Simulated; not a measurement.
IrSe (zincblende structure)

Computed with an electronic-structure code (plane waves, PAW, 420 eV cutoff): PBE, scalar-relativistic, no spin polarisation, Γ-centred 10×10×10 mesh, 0.05 eV Gaussian smearing; PAW files: the program's generated set soft_2.

```
Ir Se
1.0
     0.00000    2.78206    2.78206
     2.78206    0.00000    2.78206
     2.78206    2.78206    0.00000
Ir Se
1 1
Direct
  0.00000 0.00000 0.00000
  0.25000 0.25000 0.25000
```

The start was a prototype's sites filled with these elements, not a measured cell.

The geometry was relaxed with PBE and stays fixed; the gap of the first row includes a band path, the others are on their meshes. A negative pressure means that the level wants a smaller cell.

```tsv
level	k-mesh	gap (eV)	P (GPa)	rough cost (core-min)
PBE	10×10×10	metal	0.0	–
```

Problem. One more run on this cell gave a gap of zero (metallic), a pressure of 0.6 GPa. Which level was it?
A. r²SCAN (10×10×10, 500 eV)
B. PBE with spin–orbit coupling (10×10×10)
C. LDA (10×10×10)
D. PBEsol (10×10×10)

Solution. B.

Problem. One more run on this cell gave a gap of zero (metallic), a pressure of -3.4 GPa. Which level was it?
A. PBEsol (10×10×10)
B. r²SCAN (10×10×10, 500 eV)
C. LDA (10×10×10)
D. PBE with spin–orbit coupling (10×10×10)

Solution. B.

The levels offered and not asked for:
| level | k-mesh | gap (eV) | P (GPa) | rough cost (core-min) |
| --- | --- | --- | --- | --- |
| LDA | 10×10×10 | metal | -7.5 | 0.07 |
| PBEsol | 10×10×10 | metal | -5.0 | 0.08 |

**Why the levels differ.**

To first order a pressure P at this geometry moves the equilibrium volume by ΔV/V ≈ P/B0, with B0 = 124 GPa from PBE's equation of state: PBE with spin–orbit coupling 0.56/124.2 = +0.5 %, about 21.6 Å³/atom; r²SCAN −3.38/124.2 = −2.7 %, about 20.9 Å³/atom; PBEsol −4.99/124.2 = −4.0 %, about 20.7 Å³/atom; LDA −7.48/124.2 = −6.0 %, about 20.2 Å³/atom (from 21.53). These are estimates, not relaxations, and those over 6 % overshoot where the cell shrinks, since it stiffens.

The pressures rise from LDA over PBEsol to PBE. The gradient terms favour an uneven density and so weaken the binding; PBEsol's are smaller than PBE's, and LDA has none.

The cell is a metal with an odd number of electrons, and spin polarisation wasn't tried.

Pressures are a third of the stress tensor's trace; costs are rough, on shared cores (Arm Neoverse V2).
